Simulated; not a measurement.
## ZrAs in the zincblende structure

Level of theory: DFT, PBE, scalar-relativistic, no spin polarisation; plane waves to 420 eV with PAW datasets, Γ-centred 10×10×10 mesh, 0.05 eV Gaussian smearing. The datasets are the program's generated set soft_2.

```xyz
2
Lattice="0.0000 3.0290 3.0290 3.0290 0.0000 3.0290 3.0290 3.0290 0.0000" Properties=species:S:1:pos:R:3 pbc="T T T"
Zr    0.0000    0.0000    0.0000
As    1.5145    1.5145    1.5145
```

The start was a prototype's sites filled with these elements. The Crystallography Open Database lists the compound in space group P63/mmc, so this is a trial structure.

The geometry was relaxed with PBE and stays fixed; the gap of the first row includes a band path, the others are on their meshes. A negative pressure means that the level wants a smaller cell.

```tsv
level	k-mesh	gap (eV)	P (GPa)	rough cost (core-min)
PBE	10×10×10	metal	0.0	–
LDA	10×10×10	metal	-4.5	0.07
PBE with spin–orbit coupling	10×10×10	metal	0.0	0.5
```

Q: What do the gap and the pressure become under r²SCAN (10×10×10, 500 eV)?

A: Gap zero (metallic), pressure -0.8 GPa; cost of the order of 14 core-seconds.

Q: And under PBEsol (10×10×10): gap, pressure?

A: Gap zero (metallic), pressure -2.7 GPa; cost roughly 4 core-seconds.

**Why the levels differ.**

To first order a pressure P at this geometry moves the equilibrium volume by ΔV/V ≈ P/B0, with B0 = 75 GPa from PBE's equation of state: r²SCAN −0.81/74.9 = −1.1 %, about 27.5 Å³/atom; PBEsol −2.70/74.9 = −3.6 %, about 26.8 Å³/atom; LDA −4.48/74.9 = −6.0 %, about 26.1 Å³/atom (from 27.79). These are estimates, not relaxations.

The pressures rise from LDA over PBEsol to PBE. The gradient terms favour an uneven density and so weaken the binding; PBEsol's are smaller than PBE's, and LDA has none.

The cell is a metal with an odd number of electrons, and spin polarisation wasn't tried.

Pressures are a third of the stress tensor's trace; costs are rough, on shared cores (Arm Neoverse V2).
